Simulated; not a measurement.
Al3GaN4, ordered on the zincblende lattice (P-4m2) with 8 atoms a cell, relaxed with r2SCAN in a PAW code: it is tetragonal, P-4m2 (No. 115); conventional cell a = 3.115 Å, c = 8.789 Å, 10.66 Å³ an atom. Around Al lie 4 N at 1.89–1.90 Å; around N lie 4 Al at 1.90 Å; around Al lie 4 N at 1.90 Å; around N lie 2 Al at 1.89 Å and 2 Ga at 1.94 Å; around Ga lie 4 N at 1.94 Å. The primitive cell holds 8 atoms in 85.27 Å³. The cell comes from a prototype generator: it can be a known phase or a hypothetical one. Spin polarisation is off.

Computed values: HSE06 (6×6×2) gives a least gap of 4.45 eV and a least direct gap of 4.57 eV. r2SCAN's ε∞ is 4.52.

Problem. What is the density?

Solution. The cell holds 3 Al, 4 N, 1 Ga: M = 3×26.982 + 4×14.007 + 1×69.723 = 206.70 u in V = 85.27 Å³. ρ = 1.66054 × M/V = 1.66054 × 206.70/85.27 = 4.025 g/cm³, for the static r2SCAN lattice.

Problem. At what wavelength does absorption set in by HSE06, excitons left aside?

Solution. λ = 1239.84 eV nm/E: 279 nm for the least gap, where it needs phonons and is weak, and 271 nm for direct transitions. That lies in the ultraviolet, so by this gap the crystal is transparent to visible light.

Problem. What refractive index and reflectivity at normal incidence follow, below the gap and above the phonons?

Solution. n = √4.52 = 2.126; R = ((n − 1)/(n + 1))² = (1.126/3.126)² = 13.0 % a face.

The meshes of the hybrids are coarse, so their gaps aren't converged to the digits shown.

Run times: 5 timed runs behind this (inputs of 8 atoms) took 5.5 to 60 s of wall time each (median 24 s), on 4 threads of Arm Neoverse V1. For example: r2SCAN relaxation, 24 s; HSE06 single point, 56 s. Launch command: `dft run input.yaml --threads 4 --pin off --max-ram 6451MiB --backend cpu --events-out ev --progress --plain --runs-dir out`. This isn't a like-for-like benchmark. The hosts were shared with other jobs. The program was a development build.
